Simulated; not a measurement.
# Si: from a guess to a relaxed structure, part 2 of 2

Where does this trial cell of Si go when cell and atoms are let free?

DFT PBE, scalar-relativistic, plane waves, PAW. The steps go on from the part before.

### Step 4. Final relaxation

The end of the coarse run is made exact in the group found at a tolerance of 0.06 Å and reduced to its primitive cell.

Contents of input.yaml:

```yaml
crystal:
  lattice:
    - [4.524071617, 2.6119739659, 1.120010722]
    - [-4.524071617, 2.6119739659, 1.120010722]
    - [0.0, -5.2239479318, 1.120010722]
  atoms:
    - { symbol: Si, position: [0.5, 0.5, 0.5] }
    - { symbol: Si, position: [0.8045667876, 0.1954332124, 0.0] }
    - { symbol: Si, position: [0.1954332124, 0.0, 0.8045667876] }
    - { symbol: Si, position: [0.0, 0.8045667876, 0.1954332124] }
basis:
  ecutwfc: 420
kpoints:
  mp_grid: { grid: [18, 18, 18] }
hamiltonian:
  xc: pbe
scf:
  occupations: { method: gaussian, width: 0.1 }
output:
  forces: true
  stress: true
  eigenvalues: true
  write_density: true
  write_potential: true
  elf: true
  volumetric_format: npy
relax:
  adjacent_minimum: "off"
  f_tol: 0.01
  max_steps: 80
  cell: { stress_tol: 0.05 }
```

Launch:

```console
> dft run input.yaml --threads 1 --pin off --max-ram 2560MiB --backend cpu --events-out ev --progress --plain --runs-dir out
```

The program printed:

```text
Warning: RAYON_NUM_THREADS=1 ignored (pool sized by the plan → 1); use --threads N
Engine: dft, aarch64-unknown-linux-gnu
Pseudopotentials: kind: paw
Pseudopotential: Si, paw, valence charge 4, recommended cutoff 420 eV (normal), Si.paw
Functional definition: PBE
  parameter kappa = 0.804
  parameter beta = 0.06672455060314922
  exchange = pbe_x(kappa = kappa, mu = beta*pi^2/3)
  correlation = pbe_c(beta = beta)
Crystal: 4 atoms, lattice volume = 79.409 Å³
Basis set: ecut = 420 eV, 1557 PW (Γ), exchange–correlation on 72×72×72 points (8 copies of the dense FFT grid, shifted against one another)
Bands: 12, of which v1, the nominal top of the filled ones, is band 8 counted from 1 (7 counted from 0)
Symmetry: 6 space group operations
Space group: R32 (ITA 155), of the structure as read, at distance tolerance 4.3e-5 Å
k-points: 580 of 5832 (time reversal used)
Non-local potential: Si, projectors of the file, l = 0: 2, l = 1: 2, l = 2: 2
PAW form: soft (Blöchl's): semilocal exchange-correlation on the pseudo side does not see the compensation charge
PAW one-centre angular grid: Si, 110 points (default); XC on 64 Gauss nodes
Initial density: superposition of atomic densities (neutral atoms: chi_scale 0, normalization atom), corrected by the library's trained network
Initial wavefunctions: pseudopotential atomic-orbital guess
Functional: x = pbe(κ = 0.804, μ = 0.2195149727645171), c = pbe(β = 0.06672455060314922)
SCF iter   1: F=—  HF=-2540.963402 eV  |F-HF|=—  |Δ(HF+E_count)|=         —  Δρ=2.84e-3  dr2=5.49e-3  ethr=1.77e-3  ⟨swp⟩=6.4  Hψ=52856  notcnv=0
preconditioner: auto → Kerker (q_TF=auto, 2.089 Å⁻¹)  [metal: Δε(μ)=0.002 eV  Ē_g=7.434 eV  σ=0.100 eV  W_gap=0.01  n_scr=12 (ndim 8)  ℏωp=16.7 eV  f_vac=0.000  D(μ)=1.67/eV (n_scr^D=6)]
SCF iter   2: F=—  HF=-2540.963933 eV  |F-HF|=—  |Δ(HF+E_count)|=   5.31e-4  Δρ=1.70e-3  dr2=1.92e-3  ethr=3.43e-5  ⟨swp⟩=2.2  Hψ=13556  notcnv=0
SCF iter   3: F=—  HF=-2540.963985 eV  |F-HF|=—  |Δ(HF+E_count)|=   5.22e-5  Δρ=1.37e-4  dr2=1.53e-5  ethr=1.20e-5  ⟨swp⟩=2.4  Hψ=11666  notcnv=0
SCF iter   4: F=—  HF=-2540.963970 eV  |F-HF|=—  |Δ(HF+E_count)|=   1.52e-5  Δρ=6.16e-5  dr2=3.27e-6  ethr=9.59e-8  ⟨swp⟩=2.4  Hψ=11378  notcnv=0
iter 5 did not close the SCF: its close was put off for the readings that it lacked (scf_convergence_deferred on its scf_iter line)
SCF iter   5: F=-2540.963972 eV  HF=-2540.963972 eV  |F-HF|=4.91e-8  |Δ(HF+E_count)|=   2.30e-6  Δρ=7.89e-6  dr2=5.28e-8  ethr=2.05e-8  ⟨swp⟩=2.4  Hψ=11260  notcnv=0
SCF iter   6: F=-2540.963972 eV  HF=-2540.963972 eV  |F-HF|=2.73e-9  |Δ(HF+E_count)|=   5.96e-8  Δρ=1.63e-6  dr2=3.08e-9  ethr=3.30e-10  ⟨swp⟩=8.0  Hψ=53069  notcnv=0
SCF 1 converged in 6 iterations: F = -2540.963972 eV  dr2 = 3.08e-9
relax step   1: F+E_penalty+E_count = -2540.96397236 eV  Δ(F+E_penalty+E_count) = +0.000e0 eV  max|allowed force component| = 1.619e-2 eV/Å  Δτ_max = 0.0000 Å  P = +0.485 GPa  Ω = 79.409 Å³  (6 SCF iters, dr2 threshold 1.00e-7 eV, accepted)
Crystal: 4 atoms, lattice volume = 79.730 Å³
Initial density: handed on by an earlier stage of this run
Initial wavefunctions: those handed on with the density
iter 1 solved again at ethr=6.61e-7 eV; its pass at ethr=3.10e-3 eV (dr2=1.06e-4 eV) is discarded
SCF iter   1: F=—  HF=-2540.964756 eV  |F-HF|=—  |Δ(HF+E_count)|=         —  Δρ=2.83e-4  dr2=1.12e-4  ethr=6.61e-7  ⟨swp⟩=2.2  Hψ=53909  notcnv=0
preconditioner: auto → Kerker (q_TF=auto, 2.088 Å⁻¹)  [metal: Δε(μ)=0.006 eV  Ē_g=7.413 eV  σ=0.100 eV  W_gap=0.03  n_scr=12 (ndim 8)  ℏωp=16.6 eV  f_vac=0.000  D(μ)=1.66/eV (n_scr^D=6)]
SCF iter   2: F=—  HF=-2540.964712 eV  |F-HF|=—  |Δ(HF+E_count)|=   4.44e-5  Δρ=1.73e-4  dr2=4.83e-5  ethr=6.61e-7  ⟨swp⟩=1.0  Hψ=6960  notcnv=0
SCF iter   3: F=—  HF=-2540.964697 eV  |F-HF|=—  |Δ(HF+E_count)|=   1.49e-5  Δρ=3.58e-5  dr2=2.62e-6  ethr=3.02e-7  ⟨swp⟩=2.8  Hψ=11656  notcnv=0
SCF iter   4: F=-2540.964698 eV  HF=-2540.964698 eV  |F-HF|=2.42e-7  |Δ(HF+E_count)|=   9.08e-7  Δρ=1.10e-5  dr2=3.07e-7  ethr=2.50e-9  ⟨swp⟩=8.4  Hψ=56124  notcnv=0
SCF 2 converged in 4 iterations: F = -2540.964698 eV  dr2 = 3.07e-7
relax step   2: F+E_penalty+E_count = -2540.96469795 eV  Δ(F+E_penalty+E_count) = -7.256e-4 eV  max|allowed force component| = 1.003e-2 eV/Å  Δτ_max = 0.0011 Å  P = +0.118 GPa  Ω = 79.730 Å³  energy of the carried Pulay correction = -3.807e-5 eV  (4 SCF iters, dr2 threshold 4.00e-7 eV, accepted)
Crystal: 4 atoms, lattice volume = 79.861 Å³
iter 1 solved again at ethr=9.10e-8 eV; its pass at ethr=3.10e-3 eV (dr2=1.46e-5 eV) is discarded
SCF iter   1: F=—  HF=-2540.964770 eV  |F-HF|=—  |Δ(HF+E_count)|=         —  Δρ=9.94e-5  dr2=1.50e-5  ethr=9.10e-8  ⟨swp⟩=2.4  Hψ=53260  notcnv=0
preconditioner: auto → Kerker (q_TF=auto, 2.087 Å⁻¹)  [metal: Δε(μ)=0.002 eV  Ē_g=7.407 eV  σ=0.100 eV  W_gap=0.01  n_scr=12 (ndim 8)  ℏωp=16.6 eV  f_vac=0.000  D(μ)=1.67/eV (n_scr^D=6)]
SCF iter   2: F=—  HF=-2540.964747 eV  |F-HF|=—  |Δ(HF+E_count)|=   2.36e-5  Δρ=6.15e-5  dr2=6.69e-6  ethr=9.10e-8  ⟨swp⟩=1.0  Hψ=6960  notcnv=0
SCF iter   3: F=—  HF=-2540.964745 eV  |F-HF|=—  |Δ(HF+E_count)|=   1.20e-6  Δρ=1.55e-5  dr2=5.17e-7  ethr=4.18e-8  ⟨swp⟩=2.8  Hψ=11676  notcnv=0
SCF iter   4: F=—  HF=-2540.964746 eV  |F-HF|=—  |Δ(HF+E_count)|=   3.53e-7  Δρ=4.67e-6  dr2=5.23e-8  ethr=3.23e-9  ⟨swp⟩=2.5  Hψ=10964  notcnv=0
SCF iter   5: F=-2540.964746 eV  HF=-2540.964746 eV  |F-HF|=6.01e-9  |Δ(HF+E_count)|=   4.43e-8  Δρ=1.60e-6  dr2=2.65e-9  ethr=3.07e-10  ⟨swp⟩=8.9  Hψ=43618  notcnv=0
SCF 3 converged in 5 iterations: F = -2540.964746 eV  dr2 = 2.65e-9
relax step   3: F+E_penalty+E_count = -2540.96474584 eV  Δ(F+E_penalty+E_count) = -4.789e-5 eV  max|allowed force component| = 3.331e-4 eV/Å  Δτ_max = 0.0003 Å  P = +0.002 GPa  Ω = 79.861 Å³  energy of the carried Pulay correction = -5.362e-5 eV  (5 SCF iters, dr2 threshold 4.91e-8 eV, accepted)
Initial wavefunctions: pseudopotential atomic-orbital guess (no wavefunctions were taken with the density)
iter 1 solved again at ethr=1.85e-7 eV; its pass at ethr=3.10e-3 eV (dr2=2.96e-5 eV) is discarded
SCF iter   1: F=—  HF=-2540.964824 eV  |F-HF|=—  |Δ(HF+E_count)|=         —  Δρ=4.06e-6  dr2=3.82e-9  ethr=1.85e-7  ⟨swp⟩=3.5  Hψ=75813  notcnv=0
eigensolver tolerance schedule: the retry pair's looser diagonalisation over-reported the residual by 7733.21 of it (diagonalisation noise at 0.85 of the residual, at the tolerance the schedule requests for it); recorded, not acted on — ethr = c·dr2/N_el stays at c = 1.0e-1
preconditioner: auto → Kerker (q_TF=auto, 2.087 Å⁻¹)  [metal: Δε(μ)=0.002 eV  Ē_g=7.408 eV  σ=0.100 eV  W_gap=0.01  n_scr=12 (ndim 8)  ℏωp=16.6 eV  f_vac=0.000  D(μ)=1.67/eV (n_scr^D=6)]
SCF iter   2: F=—  HF=-2540.964803 eV  |F-HF|=—  |Δ(HF+E_count)|=   2.10e-5  Δρ=2.17e-6  dr2=1.63e-9  ethr=2.39e-11  ⟨swp⟩=3.2  Hψ=16362  notcnv=0
SCF iter   3: F=—  HF=-2540.964803 eV  |F-HF|=—  |Δ(HF+E_count)|=   1.94e-8  Δρ=4.93e-7  dr2=3.83e-10  ethr=1.02e-11  ⟨swp⟩=2.1  Hψ=11437  notcnv=0
SCF iter   4: F=—  HF=-2540.964803 eV  |F-HF|=—  |Δ(HF+E_count)|=  5.51e-10  Δρ=3.55e-7  dr2=1.51e-10  ethr=2.39e-12  ⟨swp⟩=2.3  Hψ=11165  notcnv=0
SCF iter   5: F=-2540.964803 eV  HF=-2540.964803 eV  |F-HF|=3.64e-12  |Δ(HF+E_count)|=  2.68e-10  Δρ=7.21e-8  dr2=8.39e-12  ethr=1.00e-12  ⟨swp⟩=5.3  Hψ=40473  notcnv=0
SCF 4 converged in 5 iterations: F = -2540.964803 eV  dr2 = 8.39e-12
relax step   4: F+E_penalty+E_count = -2540.96480311 eV  Δ(F+E_penalty+E_count) = -5.727e-5 eV  max|allowed force component| = 3.265e-4 eV/Å  Δτ_max = 0.0000 Å  P = +0.003 GPa  Ω = 79.861 Å³  stress off target by 3.36e-3 GPa  SCF on the basis re-selected at this cell (its energy is not comparable with the rows above)  (5 SCF iters)
basis re-selected at this cell: Δ(F+E_penalty+E_count) = -5.727e-5 eV, ΔP = +0.001 GPa vs the last step (what re-selecting the basis moved, of the pressure what is left beyond the Pulay correction that the steps carried, after the strain that the cell walked since its last selection, with what the two solves' SCF thresholds leave and, on support functions, any second-order correction that the steps lacked; it is no measure of the basis error at this ecutwfc). This SCF's stress stands 3.36e-3 GPa from its target on what of the cell is left free (relax.cell.stress_tol is 5.00e-2 GPa) and its largest allowed force component is 3.26e-4 eV/Å (relax.f_tol is 1.00e-2 eV/Å): within both
SCF converged after 5 iterations
Free energy (F): -2540.964803 eV
Harris-Foulkes:  -2540.964803 eV  (|F-HF|=3.64e-12)
Internal energy: -2540.956457 eV  (E = F + TS)
E sigma→0 (E₀):  -2540.960630 eV
Entropy (-TS):   -0.008346 eV (-2.086 meV/atom)
Fermi energy:    6.310141 eV
--- Per-component energies (eV) ---
  E_band       = 18.524755
  E_kinetic    = 160.102990
  E_local      = -143.214343  (includes V_loc(G=0)·N_el)
  E_nonlocal   = 102.795509
  E_hartree    = 47.105018
  E_xc         = -220.723885
  E_vxc        = -186.850233  (∫ρ·V_xc dr)
  E_paw        = -2049.628200  (= ΣΔE_a)
  E_vpaw       = -8.519265  (= ΣTr[D̂ρ^β])
  E_aug_tail   = 0.000028  (compensation charges beyond the density's cutoff)
  E_ewald      = -437.393573
  E_smearing   = -0.008346  (= −TS)
  E_closure    = 0.000000  (closes the sum)
  Σ components = -2540.964803   (vs F -2540.964803, Δ=0.00e0)
--- Forces (eV/Å), atoms counted from 1 ---
  atom   1  Si    -0.00000000     0.00000000    -0.00000000
  atom   2  Si    -0.00032646     0.00000000     0.00000000
  atom   3  Si     0.00016323     0.00028273     0.00000000
  atom   4  Si     0.00016323    -0.00028273    -0.00000000
  max |Σ_I F_I| component: 1.32e-16 eV/Å
--- Stress (GPa, compression-positive) ---
        0.003364       0.000000       0.000000
        0.000000       0.003364      -0.000000
        0.000000      -0.000000       0.002859
  P = ⅓ Tr σ = 0.0032 GPa (0.032 kbar)
--- Band table (eV; the first three rows and the last of 580) ---
  k-point 0: bands = ["-6.4460", "-1.3814", "-0.2145", "-0.2145", "3.1425", "3.1425", "5.6365", "7.4452", "7.4452", "7.8907", "9.0484", "11.2167"]
  k-point 1: bands = ["-6.4017", "-1.4127", "-0.1884", "-0.1119", "3.1493", "3.2036", "5.1786", "6.4419", "8.0392", "8.1988", "9.4737", "10.4839"]
  k-point 2: bands = ["-6.2690", "-1.4727", "-0.1017", "0.1507", "3.1774", "3.3515", "4.2439", "5.4875", "8.0298", "8.3021", "10.4148", "10.7834"]
  k-point 579: bands = ["-2.3309", "-1.8077", "-1.6756", "-1.6756", "2.1512", "2.1512", "5.9455", "6.0419", "6.0419", "7.6826", "8.3941", "8.3941"]
--- Relaxed structure (3 steps of the walk, 3 accepted, 1 SCFs on fresh bases) ---
  F+E_penalty+E_count = -2540.96480311 eV   max|allowed force component| = 3.265e-4 eV/Å   (the final SCF, on the basis selected at the relaxed cell)
  cell:  # Å, volume = 79.8606 Å³
    - [4.5292340096627255, 2.614954474701582, 1.1238090184946508]
    - [-4.5292340096627255, 2.614954474701582, 1.1238090184946508]
    - [-1.8786211210162715e-19, -5.229908949403164, 1.1238090184946508]
  atoms:
    - { symbol: Si, position: [0.5000000000000001, 0.5000000000000001, 0.5000000000000001] }
    - { symbol: Si, position: [0.8047294739622113, 0.195270526037789, 5.551115123125783e-17] }
    - { symbol: Si, position: [0.19527052603778888, 5.551115123125783e-17, 0.8047294739622113] }
    - { symbol: Si, position: [1.1102230246251565e-16, 0.8047294739622113, 0.1952705260377889] }
```

It took 6 min on 1 thread of Arm Neoverse V1, shared host; peak memory 0.96 GiB.

The steps of the relaxation:

| step | energy from step 1 (eV/cell) | largest force component (eV/Å) | pressure (GPa) | volume (Å³) |
| --- | --- | --- | --- | --- |
| 1 | 0.0000 | 0.0162 | 0.48 | 79.41 |
| 2 | -0.0007 | 0.0100 | 0.12 | 79.73 |
| 3 | -0.0008 | 0.0003 | 0.00 | 79.86 |
| 4 | -0.0008 | 0.0003 | 0.00 | 79.86 |

Step 1 is the start. Step 4 repeats the geometry before it on a plane-wave basis chosen anew for that cell, so its energy need not be comparable with the rows above.

Lengths and angles in the start's conventional setting:

|  | before | after | change |
| --- | --- | --- | --- |
| a (Å) | 9.048 | 9.058 | +0.1 % |
| b (Å) | 9.048 | 9.058 | +0.1 % |
| c (Å) | 3.360 | 3.371 | +0.3 % |
| volume (Å³/atom) | 19.85 | 19.97 | +0.6 % |
| shortest distance (Å) | 2.434 | 2.440 | +0.3 % |
| space group (0.01 Å) | R32 | R32 | same |

The run keeps the 6 symmetry operations of the start, so it could not have lowered the symmetry.

Axes a, b and c in the maps are those of this run's conventional cell (a, b, c = 9.058, 9.058, 3.371 Å).

Density in a lattice plane of the grid's cell (edges 9.06 and 9.06 Å, at 0.000 of the third edge), which holds Si.

Ten even steps from '0' (0.01 e/Å³) to '9' (0.46 e/Å³):
```
555421000001234579546754
887521000012445577765446
447631001235654444332367
048632223577642211112473
687544467997421000012575
865556898885210000013689
544568987873100000013566
333457899852100000023554
222234688642100001234543
111112466532111112466532
000012355432222346886311
000012454333456789974100
000124665444679978842000
000258987555689889631000
012575697543457997421000
125621585322235775322111
247635742100124555444432
457876310000123445677664
445542100000123347864675
344321000000123468612774
```
Columns run along the first of these edges and rows up along the second, over one cell in 24 and 20 even steps from the bottom left corner. Atoms in the plane (fractional): Si at (0.80, 0.00), Si at (0.20, 0.20), Si at (1.00, 0.80).

ELF in the same plane.

Values, 12 rows by 12 columns:
```
0.54 0.66 0.53 0.12 0.03 0.22 0.44 0.44 0.77 0.63 0.64 0.30
0.44 0.63 0.64 0.17 0.26 0.68 0.68 0.48 0.64 0.53 0.30 0.64
0.40 0.77 0.49 0.54 0.67 0.83 0.54 0.16 0.12 0.09 0.53 0.63
0.50 0.45 0.67 0.83 0.39 0.68 0.26 0.03 0.01 0.12 0.64 0.77
0.27 0.44 0.68 0.68 0.83 0.68 0.21 0.05 0.03 0.16 0.48 0.44
0.20 0.21 0.26 0.54 0.68 0.44 0.20 0.21 0.26 0.54 0.68 0.44
0.05 0.03 0.17 0.48 0.44 0.27 0.44 0.68 0.68 0.83 0.68 0.22
0.01 0.13 0.64 0.77 0.51 0.44 0.68 0.83 0.39 0.67 0.26 0.03
0.08 0.53 0.61 0.41 0.77 0.48 0.54 0.68 0.83 0.54 0.17 0.12
0.28 0.65 0.41 0.61 0.64 0.17 0.26 0.68 0.67 0.49 0.64 0.53
0.29 0.55 0.65 0.53 0.13 0.03 0.21 0.44 0.45 0.77 0.63 0.66
0.13 0.29 0.28 0.08 0.01 0.05 0.20 0.27 0.50 0.40 0.44 0.54
```
Columns run along the first of these edges and rows up along the second, over one cell in 12 and 12 even steps from the bottom left corner. Atoms in the plane (fractional): Si at (0.80, 0.00), Si at (0.20, 0.20), Si at (1.00, 0.80).

Both are smooth fields of the valence electrons: close to the nuclei they are not physical.

The highest ELF values outside the cores: 0.89 on the Si–Si line, 1.0 Å from Si.

### Step 5. Changing settings: occupations.method tetrahedron, width left out

Contents of input.yaml:

```yaml
crystal:
  lattice:
    - [4.5292340097, 2.6149544747, 1.1238090185]
    - [-4.5292340097, 2.6149544747, 1.1238090185]
    - [0.0, -5.2299089494, 1.1238090185]
  atoms:
    - { symbol: Si, position: [0.5, 0.5, 0.5] }
    - { symbol: Si, position: [0.804729474, 0.195270526, 0.0] }
    - { symbol: Si, position: [0.195270526, 0.0, 0.804729474] }
    - { symbol: Si, position: [0.0, 0.804729474, 0.195270526] }
basis:
  ecutwfc: 420
kpoints:
  mp_grid: { grid: [18, 18, 18] }
hamiltonian:
  xc: pbe
scf:
  occupations: { method: tetrahedron }
output:
  forces: true
  eigenvalues: true
  stress: true
```

Launch:

```console
> dft run input.yaml --threads 1 --pin off --max-ram 2560MiB --backend cpu --events-out ev --progress --plain --runs-dir out
```

The program printed, cut to the lines that bear on the results:

```text
Warning: output.forces, output.stress, relax.cell or npt_langevin: where a Kohn–Sham band that disperses or a degenerate level is filled in part under the method tetrahedron, the forces or the stress that this run publishes need not agree with its energy (scf.occupations.method in the [...]
Warning: RAYON_NUM_THREADS=1 ignored (pool sized by the plan → 1); use --threads N
[...]
[... 3 set-up lines as earlier in the session ...]
[...]
Crystal: 4 atoms, lattice volume = 79.861 Å³
Basis set: ecut = 420 eV, 1557 PW (Γ), exchange–correlation on 72×72×72 points (8 copies of the dense FFT grid, shifted against one another)
Bands: 12, of which v1, the nominal top of the filled ones, is band 8 counted from 1 (7 counted from 0)
[... 2 set-up lines as earlier in the session ...]
k-points: 580 of 5832 (time reversal used)
[...]
SCF converged after 5 iterations
Stability not checked: this state was not tested for a lower state beside it, because cold or Methfessel-Paxton smearing, or corrected tetrahedra, fill the levels in a way that the test cannot read (fill_not_monotonic; see scf.lower_state_search)
Free energy (F): -2540.959954 eV
[...]
E sigma→0 (E₀):  -2540.959954 eV
Entropy (-TS):   -0.000000 eV (-0.000 meV/atom)
Fermi energy:    6.300090 eV
[...]
--- Forces (eV/Å), atoms counted from 1 ---
  atom   1  Si     0.00000000     0.00000000    -0.00000000
  atom   2  Si     0.00842903     0.00000000    -0.00000000
  atom   3  Si    -0.00421452    -0.00729975     0.00000000
  atom   4  Si    -0.00421452     0.00729975    -0.00000000
[...]
--- Stress (GPa, compression-positive) ---
       -0.106032      -0.000000      -0.000000
       -0.000000      -0.106032       0.000000
       -0.000000      -0.000000       0.202921
  P = ⅓ Tr σ = -0.0030 GPa (-0.030 kbar)
--- Band table (eV; the first three rows and the last of 580) ---
  k-point 0: bands = ["-6.4449", "-1.3808", "-0.2131", "-0.2131", "3.1428", "3.1428", "5.6385", "7.4459", "7.4459", "7.8914", "9.0500", "11.2179"]
[...]
```

It took 65 s on 1 thread of Arm Neoverse V1, shared host; peak memory 0.87 GiB.

| run | ending | energy change | pressure (GPa) | gap (eV) | force (eV/Å) | cycles | time |
| --- | --- | --- | --- | --- | --- | --- | --- |
| step 4 | converged | 0 | 0.0 | 0.00 | 0.00 | - | 6 min |
| variant | converged | +0.2 meV/atom (σ→0) | 0.0 | 0.00 | 0.01 | 5 | 65 s |

Changing the smearing hardly moves the energy: +0.2 meV/atom.

### Step 6. Results

What follows sums up all 2 parts. Changes of volume or cell count from the first structure of part 1.

| quantity | value |
| --- | --- |
| symmetry at the end (tolerance 0.05 Å) | space group R32 (No. 155) |
| conventional cell | a = 9.058 Å, b = 9.058 Å, c = 3.371 Å, α = 90.00°, β = 90.00°, γ = 120.00° |
| volume | 19.97 Å³/atom |
| energy over the standard state | +0.57 eV/atom |
| gap on the mesh | none (metal) |

**Reading.** The space group R32 (No. 155) is kept, and the volume per atom grows by 35.8 % from the first guess. It lies above the element's standard state, so it is metastable at best. No finished test with a distortion of lower symmetry is shown, so the end may be a saddle point.
